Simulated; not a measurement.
## Kick test of a cell of Al4Ni3Pd

The cell was found from a structure generator's guess, not taken from experiment.

These are results of an electronic-structure code, DFT PBE, scalar-relativistic, plane waves, PAW, not measurements. Cutoff 420 eV; k points 6×6×14 on the computed 8-atom cell (Γ-centred); Gaussian smearing, width 0.10 eV; no spin polarisation.

The cell below (8 atoms, space group P4/mmm (No. 123)) is relaxed within its symmetry.

```cif
data_structure
_symmetry_space_group_name_H-M 'P 1'
_symmetry_Int_Tables_number 1
_cell_length_a 5.8895
_cell_length_b 5.8895
_cell_length_c 2.9408
_cell_angle_alpha 90.000
_cell_angle_beta 90.000
_cell_angle_gamma 90.000
_cell_volume 102.00
loop_
_atom_site_label
_atom_site_type_symbol
_atom_site_fract_x
_atom_site_fract_y
_atom_site_fract_z
_atom_site_occupancy
Al1 Al 0.25940 0.74060 0.00000 1
Al2 Al 0.25940 0.25940 0.00000 1
Al3 Al 0.74060 0.74060 0.00000 1
Al4 Al 0.74060 0.25940 0.00000 1
Ni1 Ni 0.50000 0.00000 0.50000 1
Ni2 Ni 0.50000 0.50000 0.50000 1
Ni3 Ni 0.00000 0.50000 0.50000 1
Pd1 Pd 0.00000 0.00000 0.50000 1
```

For the test it was strained at random (σ = 1.5 % a component), the atoms were moved at random (σ = 0.15 Å), and all was relaxed again on a coarse 8×4×4 mesh (in the run’s order of axes) with 0.20 eV smearing, with no symmetry imposed.

Trial moments died out on the coarse mesh, so the last step has no spin; another magnetic start might hold.

Task: What happens?

Result: It returns, within 1 meV/atom of the unmoved cell on that mesh and with the same symmetry when read at 0.1 Å. No instability shows in this cell; modes of other wave vectors, which need another repeat, aren't tested.

Wall time of the runs with 8 atoms in the input, where recorded: PBE single point (2 runs), 7.9 to 27 s each; PBE cell relaxation (2 runs), 1.7 to 1.8 min each. They ran on one thread of Intel Xeon Platinum 8488C (Sapphire Rapids). Launch command: `dft run input.yaml --threads 1 --pin off --max-ram 2560MiB --backend cpu --events-out ev --progress --plain --runs-dir out`. This isn't a like-for-like benchmark. The hosts were shared with other jobs. The program was a development build.
